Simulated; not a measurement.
**PbCl2: the cell at several levels of theory**

One table from this session's results is given with a row withheld; the runs are named, their logs left out.

The runs shown are made with an electronic-structure code. PAW datasets, plane waves, zero pressure. No spin polarisation. The prototype was imposed, so other structures may be more stable.

## The cell

The sheet's in-plane cell has a = 3.269 Å, b = 3.269 Å (γ = 120.0°), and its outermost atoms lie 3.19 Å apart along the normal. Near Pb stand 6 Cl at 2.47 Å; near Cl stand 3 Pb at 2.47 Å.

Structure file:

```xyz
3
Lattice="3.2686 0.0000 0.0000 -1.6343 2.8307 0.0000 0.0000 0.0000 18.0000" Properties=species:S:1:pos:R:3 pbc="T T F"
Pb    0.0000    1.8871    9.0000
Cl    1.6343    0.9436   10.5957
Cl    1.6343    0.9436    7.4043
```
Two periodic directions, a and b.

The first run:

The input, input.yaml:

```yaml
crystal:
  lattice:
    - [3.26856217, 0.0, 0.0]
    - [-1.634281085, 2.8306578731, 0.0]
    - [0.0, 0.0, 18.0]
  atoms:
    - { symbol: Pb, position: [0.3333333333, 0.6666666667, 0.5] }
    - { symbol: Cl, position: [0.6666666667, 0.3333333333, 0.5886486678] }
    - { symbol: Cl, position: [0.6666666667, 0.3333333333, 0.4113513322] }
  periodic: [true, true, false]
kpoints:
  mp_grid: { grid: [12, 12, 1] }
hamiltonian:
  xc: pbe
scf:
  occupations: { method: fermi_dirac, width: 0.02 }
relax:
  f_tol: 0.005
  cell: {}
output:
  write_density: true
  write_potential: true
  elf: true
  volumetric_format: npy
```

Steps of the session up to this table: Relaxing with PBE; Relaxing with r2SCAN; PBEsol: cell and atoms; LDA: cell and atoms; Relaxing with HSE06.

One of the session's tables, all rows but one given; the rest of the session is left out.

It belongs to the step «The cells side by side». 

| level | a (Å) | area (Å²/atom) |
| --- | --- | --- |
| PBE | 4.184 | 5.052 |
| r2SCAN | 4.130 | 4.925 |
| PBEsol | ? | ? |
| LDA | 4.019 | 4.662 |
| HSE06 | 4.168 | 5.014 |

Q: Estimate the row for PBEsol from the others.

**Answer.** a (Å): 4.089; area (Å²/atom): 4.827. In the column «a (Å)» it lies between LDA (4.019) and r2SCAN (4.130).

What this shows: The first relaxation changed the area by +63.8 % from the start. The area runs from LDA (least) to PBE (most), a spread of 8.4 %, or 4.1 % in length if all axes shared it alike. The meshes differ: PBE 12×12×1, r2SCAN 6×6×1, PBEsol 6×6×1, LDA 6×6×1, HSE06 6×6×1.

To keep in mind: Warnings in the runs' records: band table not solved further, xc potential rough in thin density, slab cell height set.

Wall times with 3 atoms in the input: PBEsol relaxation, 10 s; LDA relaxation, 12 s; r2SCAN relaxation, 13 s; PBE relaxation, 26 s; HSE06 relaxation, 95 s. They ran on one NVIDIA H100 GPU, with 2 threads of AMD EPYC 7R13 (Zen 3). This isn't a like-for-like benchmark. The hosts were shared with other jobs. The program was a development build.
